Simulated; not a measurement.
An input:

```yaml
crystal:
  lattice:
    - [-3.0081852258, 2.638671537, 1.374926585]
    - [2.638671537, -3.0081852258, 1.374926585]
    - [2.9367841969, 2.9367841969, -2.0516915828]
  atoms:
    - { symbol: As, position: [0.0213414237, 0.9786585763, 0.0] }
    - { symbol: As, position: [0.7286585763, 0.2713414237, 0.5] }
hamiltonian:
  xc: pbesol
  pseudopotentials:
    kind: paw
    paw:
      As: "pseudopotentials/As.paw"
basis:
  ecutwfc: 420
  fft_grid_basis: typed
kpoints:
  mp_grid: { grid: [24, 24, 14], shift: [0, 0, 0] }
magnetization:
  spin_polarized: false
scf:
  occupations: { method: fermi_dirac, width: 0.1 }
```

Output

```
Warning: the record states the generating functional pbe (its physics header spells it `PBE`), which answers neither for hamiltonian.xc's functional nor for the pbesol family's — results may be inconsistent (PPs are generated against a specific XC)
Engine: dft, aarch64-unknown-linux-gnu
Pseudopotentials: kind: paw
Pseudopotential: As, paw, valence charge 15, recommended cutoff 420 eV (normal) 
Functional definition: PBEsol
  exchange = pbesol_x
  correlation = pbesol_c
Crystal: 2 atoms, lattice volume = 41.321 Å³
Basis set: ecut = 420 eV, 825 PW (Γ)
Bands: 19, of which v1, the nominal top of the filled ones, is band 15 counted from 1 (14 counted from 0)
Symmetry: 4 space group operations
Space group: C2/c (ITA 15), of the structure as read, at distance tolerance 3.5e-5 Å
k-points: 2114 of 8064
Non-local potential: As, projectors of the file, l = 0: 2, l = 1: 2, l = 2: 3, l = 3: 1
PAW form: soft (Blöchl's): semilocal exchange-correlation on the pseudo side does not see the compensation charge
PAW frozen core: As, regenerated for the run's functional, and the local potential with it (the file was generated under x = pbe(κ = 0.804, μ = 0.2195149727645171), c = pbe(β = 0.06672455060314922))
PAW one-centre angular grid: As, 590 points (default); XC on 64 Gauss nodes
Initial density: superposition of atomic densities (neutral atoms: chi_scale 0, normalization atom), corrected by the library's trained network
Initial wavefunctions: pseudopotential atomic-orbital guess
Functional: x = pbesol(κ = 0.804, μ = 0.12345679012345678), c = pbesol(β = 0.046)
SCF iter   1: F=—  HF=-9625.839409 eV  |F-HF|=—  |Δ(HF+E_count)|=         —  Δρ=2.23e-3  dr2=2.07e-3  ethr=1.77e-3  ⟨swp⟩=5.3  Hψ=183789  notcnv=0
SCF iter   2: F=—  HF=-9625.838589 eV  |F-HF|=—  |Δ(HF+E_count)|=   8.20e-4  Δρ=1.38e-3  dr2=9.46e-4  ethr=6.90e-6  ⟨swp⟩=2.1  Hψ=88851  notcnv=0
SCF iter   3: F=—  HF=-9625.838466 eV  |F-HF|=—  |Δ(HF+E_count)|=   1.23e-4  Δρ=4.30e-4  dr2=1.41e-4  ethr=3.15e-6  ⟨swp⟩=1.8  Hψ=44704  notcnv=0
SCF iter   4: F=—  HF=-9625.838438 eV  |F-HF|=—  |Δ(HF+E_count)|=   2.82e-5  Δρ=1.43e-4  dr2=8.86e-6  ethr=4.68e-7  ⟨swp⟩=2.0  Hψ=47353  notcnv=0
SCF iter   5: F=—  HF=-9625.838438 eV  |F-HF|=—  |Δ(HF+E_count)|=   9.11e-8  Δρ=2.31e-5  dr2=2.23e-7  ethr=2.95e-8  ⟨swp⟩=2.0  Hψ=48024  notcnv=0
SCF iter   6: F=-9625.838438 eV  HF=-9625.838438 eV  |F-HF|=6.73e-11  |Δ(HF+E_count)|=   1.21e-7  Δρ=5.56e-6  dr2=1.20e-8  ethr=3.33e-10  ⟨swp⟩=2.8  Hψ=83362  notcnv=0
SCF 1 converged in 6 iterations: F = -9625.838438 eV  dr2 = 1.20e-8
SCF converged after 6 iterations
Free energy (F): -9625.838438 eV
Harris-Foulkes:  -9625.838438 eV  (|F-HF|=6.73e-11)
Internal energy: -9625.816812 eV  (E = F + TS)
E sigma→0 (E₀):  -9625.827625 eV
Entropy (-TS):   -0.021626 eV (-10.813 meV/atom)
Fermi energy:    10.892365 eV
--- Per-component energies (eV) ---
  E_band       = -453.195688
  E_kinetic    = 205.296466
  E_local      = -3227.209731  (includes V_loc(G=0)·N_el)
  E_nonlocal   = -1336.865612
  E_hartree    = 1800.023951
  E_xc         = -157.567304
  E_vxc        = -158.624721  (∫ρ·V_xc dr)
  E_paw        = -3584.725732  (= ΣΔE_a)
  E_vpaw       = 464.163166  (= ΣTr[D̂ρ^β])
  E_aug_tail   = 0.000014  (compensation charges beyond the density's cutoff)
  E_ewald      = -3326.701721
  E_core_change = 1.932857  (= ΣΔE_core)
  E_smearing   = -0.021626  (= −TS)
  E_closure    = 0.000000  (closes the sum)
  Σ components = -9625.838438   (vs F -9625.838438, Δ=0.00e0)
```

Run time: the run behind this (2 atoms in its input) took 28 s of wall time on 2 threads (processor not recorded). The program was a development build.
